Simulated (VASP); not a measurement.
**CaF2 in VASP 6.6.1, single-point calculation**

INCAR

```
ENCUT = 520
LCHARG = .FALSE.
PREC = Accurate
IBRION = -1
GGA = RP
LWAVE = .FALSE.
ISIF = 2
NSW = 0
NBANDS = 19
EDIFF = 1E-7
ISMEAR = -1
LREAL = .FALSE.
LASPH = .TRUE.
SIGMA = 0.02
NELM = 120
```

KPOINTS

```
KPOINTS created by Atomic Simulation Environment
0
Gamma
8 8 8
0 0 0
```

POSCAR

```
Ca F
 1.0000000000000000
    -0.1368992917000000    2.6914774011000002    2.6914774011000002
     2.6914774011000002   -0.1368992917000000    2.6914774011000002
     2.6914774011000002    2.6914774011000002   -0.1368992917000000
 Ca  F
   1   2
Cartesian
  0.0000000000000000  0.0000000000000000  0.0000000000000000
  1.3316622458171476  1.3316622458171476  1.3316622458171476
  3.9143932646828516  3.9143932646828516  3.9143932646828516
```

The recommended PBE PAW datasets give the neutral cell 24 valence electrons.

Command

```
mpirun -np 1 vasp_std
```

Problem. How does this run end, and what does it give?

Solution. It converged. Results: gap between bands v and c on the k mesh 7.43 eV; least direct gap on the k mesh 7.65 eV; pressure 4.2 GPa; largest force 0.03 eV/Å. Band v is the last that the valence electrons fill when counted band by band, and c is the next.

OSZICAR

```
N       E                     dE             d eps       ncg     rms          rms(c)
DAV:   1     0.213858614211E+03    0.21386E+03   -0.13457E+04  2478   0.127E+03
DAV:   2    -0.660965105303E+01   -0.22047E+03   -0.21373E+03  2957   0.347E+02
DAV:   3    -0.173942842812E+02   -0.10785E+02   -0.10738E+02  2788   0.811E+01
DAV:   4    -0.177577642319E+02   -0.36348E+00   -0.36278E+00  3923   0.119E+01
DAV:   5    -0.177600586122E+02   -0.22944E-02   -0.22942E-02  2763   0.109E+00    0.820E+00
DAV:   6    -0.163894809556E+02    0.13706E+01   -0.57340E+00  2659   0.163E+01    0.306E+00
DAV:   7    -0.164184197993E+02   -0.28939E-01   -0.12528E-01  2893   0.341E+00    0.178E+00
DAV:   8    -0.164710765564E+02   -0.52657E-01   -0.65757E-02  2583   0.255E+00    0.243E-01
DAV:   9    -0.164758287549E+02   -0.47522E-02   -0.11659E-02  2836   0.793E-01    0.153E-01
DAV:  10    -0.164772930734E+02   -0.14643E-02   -0.32669E-03  2606   0.467E-01    0.322E-02
DAV:  11    -0.164773182179E+02   -0.25144E-04   -0.19813E-04  2853   0.120E-01    0.121E-02
DAV:  12    -0.164773312209E+02   -0.13003E-04   -0.25702E-05  2868   0.518E-02    0.387E-03
DAV:  13    -0.164773310613E+02    0.15959E-06   -0.26062E-06  2928   0.158E-02    0.286E-03
DAV:  14    -0.164773318533E+02   -0.79195E-06   -0.19407E-06  2554   0.103E-02    0.236E-04
DAV:  15    -0.164773319466E+02   -0.93277E-07   -0.19683E-08  2422   0.153E-03
   1 F= -.16477332E+02 E0= -.16477332E+02  d E =-.325239E-11
```

On sound settings PBE gives a gap of 7.11 eV on its mesh and a pressure of 0.2 GPa for the intended cell.

The VASP run behind this (3 atoms in its input) needed 33 s (wall time) on one MPI rank of Intel Xeon Platinum 8488C. The host was shared with other jobs, which can slow a run.
